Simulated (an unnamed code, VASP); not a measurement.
**Cross-check of NiC62 between VASP and the unnamed code**

Aim: how closely do two programs agree when they are given the same cell, functional and k mesh? The cell is taken from a series of runs on this material, whose earlier steps may have relaxed, scaled, displaced or heated it; both programs get it as it stands.

Program: the unnamed code. Level of theory: plane waves, with VASP 6.6.1 beside it; HSE06. Results are calculated unless marked as measured.

In doubt: the hybrid run may have settled on a false gap or state, so the values of those runs are not to be relied on; a hybrid run on one k-point, which bears on gaps, levels and energies.

### Step 1. The starting structure

The cell holds 63 atoms: 62 C and 1 Ni. Cell: a = 7.063 Å, b = 7.063 Å, c = 7.063 Å, α = 90.0°, β = 90.0°, γ = 90.0°. It derives from C (C (Fd-3m)). Nearest the centre at fractional (0.438, 0.438, 0.562): Ni63 at 0.01 Å, C12 at 1.96 Å, C26 at 1.96 Å, C37 at 1.96 Å, C59 at 1.96 Å, C41 at 2.00 Å, C22 at 2.01 Å, C43 at 2.62 Å. The cell carries charge −1.

### Step 2. The unnamed code: single point, HSE06

The unnamed code runs on its default PAW (the set named soft_2) files.

A single point takes one fixed geometry, so differences don't come from the geometry; what else differs is listed under the comparison.

input.yaml reads:

```yaml
crystal:
  lattice:
    - [7.06345877, 0.0, 0.0]
    - [0.0, 7.06345877, 0.0]
    - [0.0, 0.0, 7.06345877]
  atoms:
    - { symbol: C, position: [0.00059960525, 0.00111288052, -0.0009749939] }
    - { symbol: C, position: [-0.00068176792, 0.25015247972, 0.24798158102] }
    - { symbol: C, position: [0.24969534919, -0.00072592963, 0.24761705036] }
    - { symbol: C, position: [0.25152670408, 0.2521921305, -0.0025312979] }
    - { symbol: C, position: [0.12576738927, 0.12620828055, 0.12282455326] }
    - { symbol: C, position: [0.12461687444, 0.37476361011, 0.37282699425] }
    - { symbol: C, position: [0.3744422278, 0.1234064065, 0.3713192341] }
    - { symbol: C, position: [0.37542477911, 0.37557536888, 0.12397730321] }
    - { symbol: C, position: [6.500489e-05, 0.00075271705, 0.49928167263] }
    - { symbol: C, position: [0.00263976937, 0.25254661294, 0.74760426766] }
    - { symbol: C, position: [0.25152337903, 0.0026714209, 0.74795879912] }
    - { symbol: C, position: [0.24930629999, 0.24733816068, 0.48926152378] }
    - { symbol: C, position: [0.12886873867, 0.12898304638, 0.62185469674] }
    - { symbol: C, position: [0.1288749508, 0.37829822363, 0.87115239447] }
    - { symbol: C, position: [0.37703936749, 0.12787012039, 0.87227749456] }
    - { symbol: C, position: [7.217402e-05, 0.50086546225, -0.00060914333] }
    - { symbol: C, position: [-0.00186134118, 0.74974942174, 0.25040360529] }
    - { symbol: C, position: [0.24834981792, 0.50088088221, 0.24782986525] }
    - { symbol: C, position: [0.2496909027, 0.75252390552, 0.00085908001] }
    - { symbol: C, position: [0.12327275149, 0.62619712049, 0.12347778539] }
    - { symbol: C, position: [0.12326390068, 0.87668385491, 0.37394695827] }
    - { symbol: C, position: [0.36364337675, 0.63175873242, 0.36842104897] }
    - { symbol: C, position: [0.37477710726, 0.875913711, 0.12422772579] }
    - { symbol: C, position: [6.34835e-05, 0.5002273379, 0.49992153418] }
    - { symbol: C, position: [-0.00068806769, 0.75216033989, 0.74998255364] }
    - { symbol: C, position: [0.24933491841, 0.5108777216, 0.75272160603] }
    - { symbol: C, position: [0.24830894208, 0.75234442707, 0.49925419289] }
    - { symbol: C, position: [0.12459874649, 0.62734190047, 0.62538086332] }
    - { symbol: C, position: [0.12575680057, 0.87731028131, 0.87392799164] }
    - { symbol: C, position: [0.37442962755, 0.62882931905, 0.87671744312] }
    - { symbol: C, position: [0.37541790739, 0.87618183631, 0.62456979068] }
    - { symbol: C, position: [0.50052509021, 0.00033304405, -0.00017584807] }
    - { symbol: C, position: [0.5008792088, 0.24742246331, 0.2473259394] }
    - { symbol: C, position: [0.74956203671, -0.00103698717, 0.2501224381] }
    - { symbol: C, position: [0.75205217642, 0.25005420609, 0.0005882605] }
    - { symbol: C, position: [0.62562961228, 0.12373497873, 0.12320176458] }
    - { symbol: C, position: [0.62596254851, 0.36539675284, 0.37133485004] }
    - { symbol: C, position: [0.87598821087, 0.12408965514, 0.37404879423] }
    - { symbol: C, position: [0.8752305486, 0.37537706675, 0.12466225421] }
    - { symbol: C, position: [0.49989849308, 5.415276e-05, 0.4994724047] }
    - { symbol: C, position: [0.51170966387, 0.24446967373, 0.7556257202] }
    - { symbol: C, position: [0.75205964419, -0.00045845185, 0.75008222293] }
    - { symbol: C, position: [0.75071594684, 0.24890346453, 0.49865790287] }
    - { symbol: C, position: [0.6270065238, 0.123896479, 0.62478388806] }
    - { symbol: C, position: [0.62697917302, 0.37535170681, 0.87621696488] }
    - { symbol: C, position: [0.87721908282, 0.12648503567, 0.87364511701] }
    - { symbol: C, position: [0.87525672757, 0.37601996372, 0.62412175085] }
    - { symbol: C, position: [0.49989144447, 0.50066542628, 7.007522e-05] }
    - { symbol: C, position: [0.49829047661, 0.74838136385, 0.25175531945] }
    - { symbol: C, position: [0.74644307935, 0.49794580673, 0.25288890331] }
    - { symbol: C, position: [0.74955393583, 0.75002092613, 0.001191127] }
    - { symbol: C, position: [0.62379324782, 0.62404495796, 0.12656057301] }
    - { symbol: C, position: [0.62379839023, 0.87358967521, 0.37608244452] }
    - { symbol: C, position: [0.87270995894, 0.62369593624, 0.3764411671] }
    - { symbol: C, position: [0.8747465356, 0.87514099143, 0.12500528806] }
    - { symbol: C, position: [0.50087330844, 0.75283329605, 0.75272346315] }
    - { symbol: C, position: [0.7507025078, 0.50147426813, 0.75121399267] }
    - { symbol: C, position: [0.7464550015, 0.7472662285, 0.50217885658] }
    - { symbol: C, position: [0.62599181003, 0.62888774897, 0.63475503819] }
    - { symbol: C, position: [0.62563008024, 0.87695292921, 0.87641567134] }
    - { symbol: C, position: [0.8759796089, 0.62609093917, 0.87605403666] }
    - { symbol: C, position: [0.87523261149, 0.87548126989, 0.62475704327] }
    - { symbol: Ni, position: [0.43763588692, 0.43813206418, 0.56200872503] }
  host:
    repeats: [2, 2, 2]
    atoms:
      - { symbol: C, position: [0.0, 0.0, 0.0] }
      - { symbol: C, position: [0.0, 0.5, 0.5] }
      # ... 6 more atoms of the perfect host
total_charge: -1
basis:
  ecutwfc: 420
  xc_grid: 2
hamiltonian:
  xc: hse06
kpoints:
  mp_grid: { grid: [1, 1, 1] }
magnetization:
  spin_polarized: true
  initial_magnetization: 1
  spin_locking: { lock_magnetization: hard }
scf:
  occupations: { method: fermi_dirac, width: 0.01 }
  max_iter: 100
  n_extra_bands: 16
  lower_state_search: "off"
output:
  forces: true
checkpoint:
  read: "../exc.ground.qm1_M1.run"
  write: "../exc0_qm1_M1.ground.l0.25.run"
  compress: false
  write_wavefunctions: false
  write_every: 100000
```

Started as:

```bash
dft run input.yaml --threads 4 --pin off --max-ram 11304MiB --backend cpu --events-out ev --progress --plain --runs-dir out
```

Numbers of over 12 decimals in the logs are rounded to 6 here.

Log:

```text
Warning: the band count 150 (scf.n_extra_bands) hosts the net moment |M| = 1.0000 μB (N_el = 267) but caps the reachable moment at 2·n_bands − N_el = 33.0000 μB, below the 197 bands that the automatic rule leaves for it — a moment growing past the seed, or the majority channel's smearing tail, pins there with fewer empty majority states than that count leaves; raise or omit scf.n_extra_bands unless the cap is intended
Warning: checkpoint.read: the run can stay near the saved state's solution: 63 site(s) moved relative to the saved geometry (max |Δs| = 1.957e-3 fractional); the SCF starts from the saved state under `checkpoint.density_extrapolation: transplant`, in force with no word given; its orbitals are not used off its sites. A run without `checkpoint.read` takes nothing of the state. A lower free energy from it at the same positions (and U, V and field ramp, if any), with starting moments typed, shows a solution that this start missed, and an equal or higher one rules none out (checkpoint.read, Limitations, in the input reference)
scf.n_extra_bands = 16 over 134 filled bands (N_el = 267.0): the run solves 150 bands
exact exchange: scf.exx.singularity resolves to wigner_seitz, which cuts the screened interaction at the faces of the exchange supercell's Wigner-Seitz cell, so that each pair interacts once, at the shortest of its separations (the periodic images that this leaves out come, for a point-like exchange hole, to about 0.131 eV on a filled level). The cut falls within the interaction's reach, and what an exchange supercel [...]
Engine: dft, aarch64-unknown-linux-gnu
Pseudopotentials: kind: paw
Pseudopotential: C, paw, valence charge 4, recommended cutoff 420 eV (normal), C.paw
Pseudopotential: Ni, paw, valence charge 18, recommended cutoff 420 eV (normal), Ni.paw
Functional definition: HSE06
  parameter a = 0.25
  parameter omega = 0.11/bohr
  exchange = pbe_x - a*pbe_x_sr(omega) + a*exact_x_sr(omega)
  correlation = pbe_c
Crystal: 63 atoms, lattice volume = 352.413 Å³
Basis set: ecut = 420 eV, 6931 PW (Γ), exchange–correlation on 96×96×96 points (8 copies of the dense FFT grid, shifted against one another)
Bands: 150, of which v1, the nominal top of the filled ones, is band 134 counted from 1 (133 counted from 0)
Symmetry: 1 space group operations
Space group: P1 (ITA 1), of the structure as read, at distance tolerance 7.1e-5 Å
Magnetic group: BNS 1.1 (UNI 1), of the structure as read, at distance tolerance 7.1e-5 Å
k-points: 1
Non-local potential: C, projectors of the file, l = 0: 2, l = 1: 2, l = 2: 1
Non-local potential: Ni, projectors of the file, l = 0: 3, l = 1: 2, l = 2: 3, l = 3: 1
PAW form: soft (Blöchl's): semilocal exchange-correlation on the pseudo side does not see the compensation charge
PAW frozen core: C, regenerated for the run's functional, and the local potential with it (the file was generated under x = pbe(κ = 0.804, μ = 0.219515), c = pbe(β = 0.066725))
PAW frozen core: Ni, regenerated for the run's functional, and the local potential with it (the file was generated under x = pbe(κ = 0.804, μ = 0.219515), c = pbe(β = 0.066725))
PAW one-centre angular grid: C, 110 points (default); XC on 64 Gauss nodes
PAW one-centre angular grid: Ni, 590 points (default); XC on 96 Gauss nodes
Initial density: read from a saved state, or passed on in memory by an earlier SCF of this step, an earlier step, the calling program or the single point that the run made first, carried with its atoms to this geometry
Starting moments: Σ|m| = 1 μB on 63 of 63 sites; this step starts from the density that it was given
Initial wavefunctions: pseudopotential atomic-orbital guess
Functional: x = pbe(κ = 0.804, μ = 0.219515), c = pbe(β = 0.066725), warm-up for x = pbe(κ = 0.804, μ = 0.219515) + 0.25 (exact − pbe) at short range (hse, ω = 0.207870 Å⁻¹), c = pbe(β = 0.066725); HSE06 as pw.x's `hse` composes it (authors' and Libxc's form: `xc: wpbeh`)
[...]
Free energy (F): -21367.502150 eV
Frozen-core exchange: fock
Harris-Foulkes:  -21367.502150 eV  (|F-HF|=1.56e-10)
Internal energy: -21367.502150 eV  (E = F + TS)
E sigma→0 (E₀):  -21367.502150 eV
Fermi energy:    14.257103 (↑ 15.909643, ↓ 14.257103) eV
--- Per-component energies (eV) ---
  E_band       = 433.224890
  E_kinetic    = 6099.837569
  E_local      = -8600.645334  (includes V_loc(G=0)·N_el)
  E_nonlocal   = 2271.801804
  E_hartree    = 2966.183962
  E_xc         = -2538.615997
  E_vxc        = -3124.049307  (∫ρ·V_xc dr)
  E_exx        = -670.924993  (= α·E_x^exact, valence–valence)
  E_paw        = -7713.757618  (= ΣΔE_a)
  E_vpaw       = -804.239797  (= ΣTr[D̂ρ^β])
  E_aug_tail   = 0.000994  (compensation charges beyond the density's cutoff)
  E_ewald      = -13180.098736
  E_core_change = -1.283801  (= ΣΔE_core)
  E_smearing   = -0.000000  (= −TS)
  E_closure    = 0.000000  (closes the sum)
  E_deformation_potential = -22.369794  (in the stress; not in F)
  Σ components = -21367.502150   (vs F -21367.502150, Δ=3.64e-12)
--- Forces (eV/Å), atoms counted from 1 ---
  atom   1  C     -0.00701026    -0.00300302     0.00337749
  atom   2  C     -0.01214695    -0.01067352    -0.00370399
  atom   3  C      0.07017792    -0.00849599     0.01897208
  atom   4  C     -0.00795593     0.02637764     0.02339701
  atom   5  C      0.01319310    -0.00628497     0.00734585
  atom   6  C      0.01442648     0.02502819     0.00575772
  atom   7  C     -0.13357937    -0.03921662    -0.10014126
  atom   8  C      0.00659350    -0.01200180    -0.00459604
  atom   9  C     -0.00460586    -0.02613545     0.02311820
  atom  10  C     -0.00661673     0.00118069    -0.00193047
  atom  11  C     -0.00814422    -0.02273131    -0.02515849
  atom  12  C      0.29119700    -0.05512407    -0.07994478
  atom  13  C      0.03481847     0.03263698    -0.01088680
  atom  14  C      0.03708795     0.01401593    -0.03605350
  atom  15  C     -0.07396118     0.03382738    -0.03695597
  atom  16  C     -0.00537016    -0.02663253     0.02727785
  atom  17  C     -0.01027469    -0.01087252     0.00897249
  atom  18  C     -0.01304873    -0.03838857    -0.01618997
  atom  19  C      0.07123681    -0.01893216     0.01071751
  atom  20  C      0.01787240     0.05421326    -0.01570093
  atom  21  C      0.01801781     0.01397288    -0.05253508
  atom  22  C      0.15251634    -0.34464645     0.34862748
  atom  23  C     -0.10835563     0.02182653    -0.02322666
  atom  24  C     -0.02125942     0.00378439    -0.00458540
[...]
atom  56  C      0.13321773     0.03824577     0.09766940
  atom  57  C     -0.01714214    -0.02506442    -0.00780074
  atom  58  C     -0.03692773    -0.03587474     0.01041089
  atom  59  C     -0.28862789     0.05707293     0.08458613
  atom  60  C     -0.07411194     0.01385872    -0.01589293
  atom  61  C      0.01887703     0.00940824     0.00312139
  atom  62  C      0.00880450     0.02750326    -0.02489523
  atom  63  Ni     0.00343659    -0.00108133     0.00193777
  max |Σ_I F_I| component: 3.04e-6 eV/Å
--- Band table (eV) ---
  k-point 0 ↑: bands = [... 130 lower, 13.0271, 13.1025, 13.2124, 13.5710, 18.2483]
  k-point 0 ↓: bands = [... 130 lower, 12.9822, 13.0647, 13.8249, 14.6893, 18.4921]
  guard bands above this table: 15 of the run's 150 bands. The solve was not asked for them (output.publish_guard_bands: true or output.eigenvalues: true publishes all)
```

Run time: 71 s. Hardware: 4 threads of Arm Neoverse V1, shared host; peak memory 0.96 GiB.

(Part 1 of 2 ends here.)

[Lines on the potential files, build, host, timing and source positions are cut from VASP's logs without a mark.]

[Logs are printed without paths, hosts, clocks, repeated set-up lines and the standing remarks that a program may print on its own settings, such as how far it seeks lower states.]

[Hosts, paths, dates, database ids (printed as entryN), source tags and the programs' standing remarks are cut or masked in the printed files.]

[VASP runs that did not converge can be left out without a line of their own.]
